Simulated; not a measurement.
Energy, volume and coordination in SrAlO4

These are results of DFT PBE, scalar-relativistic, plane waves, PAW, not measurements. Settings: cutoff 420 eV, Γ-centred meshes spaced at most about 0.3 Å⁻¹, and about 0.25 Å⁻¹ or finer for metals (2π included), Gaussian smearing. Spin is collinear.

All energies are static (0 K, no zero-point motion). Rows are sorted by volume; energies count from the lowest form computed. Coordination counts O atoms around Al and Sr (those within 1.25 times the shortest such distance or 1.15 times the sum of covalent radii, 1.27 where that leaves under three; a plus sign parts nearer from farther groups).

```
row    form    source  atoms  coordination  V (Å³/atom)  gap on mesh (eV)           moments  ΔE (meV/atom)
  1    P2/m  invented      6    Sr 8, Al 6         12.0                 0  parallel, 0.2 μB             67
  2  P4/mmm  invented      6  Sr 8, Al 4+2         12.7                 0  parallel, 0.4 μB              ?
  3  P4/mmm  invented      6    Sr 8, Al 6         13.1                 0  parallel, 0.7 μB            286
  4    C2/m  invented      6    Sr 6, Al 6         13.1                 0  parallel, 0.3 μB            154
  5    P2/c  invented     12    Sr 8, Al 4         14.3              0.52  parallel, 0.4 μB              0
```

The cell of row 2:

```yaml
crystal:
  lattice:
    - [3.59097, 0.00000, 0.00000]
    - [0.00000, 3.59097, 0.00000]
    - [0.00000, 0.00000, 5.90986]
  atoms:
    - { symbol: Sr, position: [0.50000, 0.50000, 0.50000] }
    - { symbol: Al, position: [0.00000, 0.00000, 0.00000] }
    - { symbol: O, position: [0.00000, 0.00000, 0.62604] }
    - { symbol: O, position: [0.00000, 0.00000, 0.37396] }
    - { symbol: O, position: [0.50000, 0.00000, 0.00000] }
    - { symbol: O, position: [0.00000, 0.50000, 0.00000] }
```

Question: Estimate the missing energy, and say where the row ranks.

Answer: 106 meV/atom, which puts it above row 1 and below row 4. Counting O atoms around Al and Sr, row 2 has Sr 8, Al 4+2 and the lowest form (row 5) has Sr 8, Al 4. Row 2 and the lowest form (row 5) both hold O–O pairs.

An observed structure of this formula, if there is one, may be missing.

Kohn–Sham gaps at this level usually fall short of measured ones. The magnetic state reached may not be the lowest. Cells relaxed within their symmetry can be saddle points. Some candidate types were left out of the draw beforehand, so a known form may be missing.
